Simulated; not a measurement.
The numbers come from plane-wave PAW DFT: PBEsol, spin-orbit coupling, 420 eV, 4×4×4 Γ-centred k points, fermi-dirac occupations (width 0.1 eV). Nothing was relaxed.

Computed maps in the lattice plane spanned by a (left to right, 5.75 Å, 17 points from zero) and c (bottom to top, 6.03 Å, 18 points from zero), 119° apart, at height 0.509 along b. The fields are smooth PAW ones with compensation charges, not the true ones near nuclei.

Valence density. Digits on a logarithmic scale: 0 up to 0.03 e/Å³, each further digit a factor of 1.6, 9 from 1.3 e/Å³ up:
```
33444433468999754
22222234689999853
21112235799999743
11112246999998532
22222346999986422
22222346899764322
33332345676543223
44332344555432233
44322344554332334
43323456654332334
33234678875433333
22346899975432232
22468999985322222
23579999974322222
24699999854222222
34699998643333333
34679976444455543
34566654445777654
```

ELF less spin currents. Ten even steps from '0' (0.06) to '9' (0.60):
```
22455533567656764
11121125673015763
00000136740706762
00000157720037641
00001267742477520
12211256767765211
33221256666652112
43321245665421123
43211245655311234
33212466666421234
22125667766422233
11256754676421222
01467300476411110
02674090676310000
14672003764110000
24674247652234321
24677776534566652
24667764356777763
```

**Question.** The cell is Bi$_{2}$Au. Which atoms lie within 0.2 Å of this plane, and where (fractions of a and c)?

**Answer.** Bi at (0.63, 0.82), Bi at (0.34, 0.21). The whole cell:
```
Au Bi
1.0
    -0.01267   -0.03975    5.74725
     3.76776   -3.76943    2.89116
     3.74268    3.73169   -2.90757
Au Bi
2 4
Direct
  0.23516 0.04243 0.00274
  0.80541 0.99056 0.04421
  0.63426 0.50894 0.81930
  0.18314 0.16569 0.49892
  0.34184 0.51017 0.21169
  0.81216 0.82194 0.50301
```

The state carries no moments; the state need not be the lowest.

Origin: a known structure type with other elements, at an estimated volume, so it need not be a known compound. Caveats: the k mesh is coarse if the cell is a metal.

The run behind this (6 atoms in its input) took 3.2 min on 2 threads (processor not recorded). The program was a development build.
